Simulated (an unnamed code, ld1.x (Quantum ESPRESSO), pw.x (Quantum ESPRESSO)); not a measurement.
# What a changed setting does to a pw.x run (bcc W)

Potential: norm-conserving Troullier–Martins (Kleinman–Bylander form), ld1.x (Quantum ESPRESSO) 7.5, PBE; core [Xe] 4f14, reference 5d4 6s2 6p0; waves: 6s (bound): rc 2.30 bohr; 6p (bound, empty): rc 3.10 bohr; 5d (bound): rc 2.55 bohr; local part: all-electron potential smoothed inside 2.65 bohr (lloc = -2); core correction: none.

The reference run (k-mesh 14³, cutoffs 45/180 Ry, Fermi–Dirac 0.01 Ry, mixing_beta 0.4, conv_thr 1e-9, no spin) gives 3.89 GPa at 16.130 Å³/atom, where all-electron LAPW gives 0.30 GPa. This run, with its own iteration cap, changes smearing to fermi, a wrong or extreme entry chosen on purpose.

```
&control
  calculation='scf', prefix='x', pseudo_dir='./', outdir='./tmp', tstress=.true., disk_io='none'
/
&system
  ibrav=0, nat=1, ntyp=1, ecutwfc=45, ecutrho=180, nbnd=10,
  occupations='smearing', smearing='fermi', degauss=0.01
/
&electrons
  conv_thr=1e-09, mixing_beta=0.4, electron_maxstep=70
/
ATOMIC_SPECIES
W 1.0 W.UPF
CELL_PARAMETERS angstrom
  -1.59168867 1.59168867 1.59168867
  1.59168867 -1.59168867 1.59168867
  1.59168867 1.59168867 -1.59168867
ATOMIC_POSITIONS crystal
W 0.0000 0.0000 0.0000
K_POINTS automatic
14 14 14 0 0 0
```

```bash
pw.x < W.scf.in > W.scf.out
```

How does the run end?

It stops with "set_occupations: smearing fermi unknown".

```
Error in routine  set_occupations (1):
      smearing fermi unknown
```

Run time: one of the runs behind this took 1.8 s (wall time) on one thread of Arm Neoverse V1. The host was shared, so the time is rough.
